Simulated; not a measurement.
A relaxed cell of CsPtS is given with its symmetry left out. The cell was found from a structure generator's guess, not taken from experiment.

Computed with an electronic-structure code, DFT PBE, scalar-relativistic, plane waves, PAW. Cutoff 420 eV, Γ-centred mesh, Gaussian smearing, no spin polarisation.

```xyz
3
Lattice="3.5992 0.0000 0.0000 0.0000 3.5992 0.0000 0.0000 0.0000 6.2666" Properties=species:S:1:pos:R:3 pbc="T T T"
Cs    0.0000    0.0000    0.0000
Pt    0.0000    0.0000    3.1333
S     1.7996    1.7996    3.1333
```

The zero of energy is the elements' standard structures at the same level; no fitted shifts are applied.

Q: Find its symmetry and describe it.

A: P4/mmm (No. 123). Conventional cell: a = 3.599 Å, c = 6.267 Å. Cs is surrounded by 2 Pt at 3.13 Å, 4 Cs at 3.60 Å, 8 S at 4.04 Å, 8 Pt at 4.77 Å and 4 Cs at 5.09 Å; around Pt lie 4 S at 2.55 Å, 2 Cs at 3.13 Å and 4 Pt at 3.60 Å; S is surrounded by 4 Pt at 2.55 Å, 4 S at 3.60 Å and 8 Cs at 4.04 Å.

Q: How far does it lie from the elements in energy?

A: −0.17 eV/atom.

Q: Is it a metal?

A: Yes, bands cross the Fermi level on the 14×14×8 mesh.

The last run used a 14×14×8 mesh (in the run's order of axes) for its 3-atom cell and Gaussian smearing of 0.10 eV. These runs have no spin–orbit coupling, which can matter for Pt. An odd number of electrons in the primitive cell allows no gap without spin; a larger cell or a magnetic state could open one. The reference form of S is held partly by dispersion forces, which this level lacks. A structure relaxed within its symmetry needn't be a true minimum. Another cell of CsPtS relaxed alike, in P6_3/mmc, lies 0.38 eV/atom lower, so this cell isn't the stable form at this level.

Wall-clock times, where recorded: PBE single point (3 runs, 3 atoms), 1.4 to 5.1 s each; PBE cell relaxation (4 runs, 3 to 6 atoms), 6 to 43 s each. They ran on one thread of Intel Xeon 6975P-C (Granite Rapids). Launch command: `dft run input.yaml --threads 1 --pin off --max-ram 2560MiB --backend cpu --events-out ev --progress --plain --runs-dir out`. This isn't a like-for-like benchmark. The hosts were shared, so the times are rough. The program was a development build.
